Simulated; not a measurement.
SnGeO4 on the sites of the rutile structure (relaxed group Cmmm), relaxed with r2SCAN. Space group Cmmm (No. 65), orthorhombic; a = 6.428 Å, b = 6.544 Å, c = 3.043 Å in the conventional setting, 10.67 Å³ an atom. Around Ge lie 6 O at 1.87–1.94 Å; around Sn lie 6 O at 2.03–2.07 Å; around O lie 1 Ge at 1.87 Å and 2 Sn at 2.03 Å; around O lie 2 Ge at 1.94 Å and 1 Sn at 2.07 Å.

```cif
data_structure
_symmetry_space_group_name_H-M 'Cmmm'
_symmetry_Int_Tables_number 65
_cell_length_a 6.4280
_cell_length_b 6.5440
_cell_length_c 3.0433
_cell_angle_alpha 90.000
_cell_angle_beta 90.000
_cell_angle_gamma 90.000
_cell_volume 128.02
loop_
_atom_site_label
_atom_site_type_symbol
_atom_site_symmetry_multiplicity
_atom_site_Wyckoff_symbol
_atom_site_fract_x
_atom_site_fract_y
_atom_site_fract_z
_atom_site_occupancy
Ge1 Ge 2 c 0.50000 0.00000 0.50000 1
Sn1 Sn 2 a 0.00000 0.00000 0.00000 1
O1 O 4 h 0.20845 0.00000 0.50000 1
O2 O 4 i 0.50000 0.81663 0.00000 1
```

3 runs of the program on this cell differ in the functional (and in the settings that go with it). Levels are in eV from each run's valence top; v1 is the last filled band, c1 the first empty one.

Run A, mean stress +9.2 GPa (compression positive):
```tsv
point	v2	v1	c1	c2
Γ	-0.79	0.00	1.16	5.80
Y	-1.59	-0.80	4.33	5.05
C₀	-1.58	-0.80	4.33	5.05
```

Run B, mean stress 0.0 GPa (compression positive):
```tsv
point	v2	v1	c1	c2
Γ	-0.78	0.00	1.83	6.55
Y	-1.60	-0.82	5.04	5.79
C₀	-1.60	-0.82	5.05	5.79
```

Run C, mean stress -1.4 GPa (compression positive):
```tsv
point	v2	v1	c1	c2
Γ	-0.73	0.00	2.97	7.70
Y	-1.47	-0.87	6.35	7.11
C₀	-1.47	-0.87	6.35	7.11
```

Q: Match the runs to PBE, r2SCAN, HSE06.

A: A is PBE, B is r2SCAN, C is HSE06. In order of the gap: PBE 1.16, r2SCAN 1.83, HSE06 2.97 eV. The stress vanishes for r2SCAN, which relaxed the cell.

These are computed values for a spin-unpolarised cell that may be hypothetical; none is a measurement.

Spin-orbit coupling is left out, which matters wherever the heavy atoms make up the band edges.

The program warns that its thresholds are loose for a hybrid's stress.

The meshes of the hybrids are coarse, so their gaps aren't converged to the digits shown.

Wall time of the runs with 6 atoms in the input: PBE band structure, 6.2 s on 2 threads; r2SCAN single point, 8.1 s on 2 threads; PBE relaxation, 23 s on 2 threads; HSE06 single point, 38 s on one NVIDIA H100 GPU, with 2 threads; r2SCAN relaxation, 45 s on 2 threads. They ran on 2 threads of AMD EPYC 7R13 (Zen 3), plus one NVIDIA H100 GPU for one of the runs. Launch command of the longest: `dft run input.yaml --threads 2 --pin off --max-ram 29491MiB --backend cpu --events-out ev --progress --plain --runs-dir out`. The times give a sense of scale, and aren't a controlled comparison. The hosts were shared, and the program was a development build.
